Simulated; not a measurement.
The calculation used an electronic-structure code, DFT PBE, scalar-relativistic, plane waves, PAW. All cells share a 420 eV cutoff and Γ-centred k meshes spaced at most about 0.3 Å⁻¹ (about 0.25 or finer for metals, 2π included). No spin polarisation.

These are static total energies at zero pressure.

Two relaxed structures of SbSeBr3:

A.

```
CELL_PARAMETERS angstrom
5.57798 0.00000 0.00000
0.00000 5.57798 0.00000
0.00000 0.00000 5.57798
ATOMIC_POSITIONS crystal
Sb 0.50000 0.50000 0.50000
Se 0.00000 0.00000 0.00000
Br 0.00000 0.50000 0.50000
Br 0.50000 0.00000 0.50000
Br 0.50000 0.50000 0.00000
```

B.

```
CELL_PARAMETERS angstrom
4.68618 2.70557 4.10197
-4.68618 2.70557 4.10197
0.00000 -5.41114 4.10197
ATOMIC_POSITIONS crystal
Sb 0.70817 0.70817 0.70817
Se 0.50658 0.50658 0.50658
Br 0.63384 0.07651 0.63384
Br 0.63384 0.63384 0.07651
Br 0.07651 0.63384 0.63384
```

Task: Which is lower in energy, and by how much?

Result: B is lower, by 0.49 eV/atom. A has the cubic perovskite type, space group Pm-3m (No. 221), 34.7 Å³/atom and no gap on its mesh; B has space group R3m (No. 160), 62.4 Å³/atom and a gap of 0.13 eV. The shortest distance is 2.79 Å (Sb–Br) in A and 2.48 Å (Sb–Se) in B. The lower one is the more open, so pressure narrows the difference. In A, Sb has 6 Br at 2.79 Å; Se is surrounded by 12 Br at 3.94 Å (long contacts); Br is surrounded by 2 Sb at 2.79 Å, 4 Se at 3.94 Å and 8 Br at 3.94 Å. In B, Sb is surrounded by 1 Se at 2.48 Å and 3 Br at 2.56 Å; around Se lie 1 Sb at 2.48 Å and 3 Br at 3.10 Å; Br has 1 Sb at 2.56 Å and 1 Se at 3.10 Å. Both come from invented guesses.

These runs have no spin–orbit coupling, which can matter for Sb. Kohn–Sham gaps at this level usually fall short of measured ones. The missing spin–orbit coupling can work the other way here. The zero gap of Pm-3m may come from the functional, which often closes small gaps. Cells relaxed within their symmetry can be saddle points.
